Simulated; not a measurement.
The system is Au.

```
CELL_PARAMETERS angstrom
2.74841 0.00000 0.00000
0.00000 2.74841 0.00000
0.00000 0.00000 2.74841
ATOMIC_POSITIONS crystal
Au 0.50000 0.50000 0.50000
```

The cell was built by a generator and needn't be a form met in nature.

- Program: an electronic-structure code
- Task: relaxation of cell and atoms
- Functional: RPBE
- Dispersion: D3(BJ)
- Potentials or basis: built-in PAW
- Cutoff: 420 eV (not typed: the program's choice for these potentials)
- k mesh: 10 × 10 × 10
- Occupations: fermi-dirac, width 0.05 eV
- Spin: no spin polarisation

At the start: volume 20.76 Å³/atom.

Question: How do energy, volume and symmetry change on relaxing?

Answer: It ends after 6 steps and the volume is 17.26 Å³/atom (-16.9 %); space group Pm-3m (No. 221, to 0.05 Å).

The path:
| step | energy change (eV) | largest force (eV/Å) | volume (Å³) |
| --- | --- | --- | --- |
| 1 | 0.0000 | 0.0000 | 20.76 |
| 2 | -0.2850 | 0.0000 | 17.87 |
| 3 | -0.2937 | 0.0000 | 16.91 |
| 4 | -0.2980 | 0.0000 | 17.28 |
| 5 | -0.2980 | 0.0000 | 17.26 |
| 6 | -0.2965 | 0.0000 | 17.26 |

Final structure:
```yaml
crystal:
  lattice:
    - [2.58408, 0.00000, 0.00000]
    - [0.00000, 2.58408, 0.00000]
    - [0.00000, 0.00000, 2.58408]
  atoms:
    - { symbol: Au, position: [0.50000, 0.50000, 0.50000] }
```

Caveat: the volume moved by over 15 %; the plane-wave basis is chosen anew once the cell has moved, so the energies of steps on either side of that aren't comparable; pairwise dispersion overbinds metals, which lowers pressure and volume; the PAW data sets come from PBE, with cores solved anew for the run's functional, which leaves a small shift of forces and pressure.

Time and hardware: the RPBE+D3(BJ) cell relaxation behind this took 2.2 s (wall time) on 2 threads of Intel Xeon 6975P-C (Granite Rapids), with a peak memory of 0.36 GiB. The command was `dft run input.yaml --threads 2 --pin off --max-ram 5632MiB --backend cpu --events-out ev --progress --plain --runs-dir out`. The host was shared with other jobs. The program was a development build.
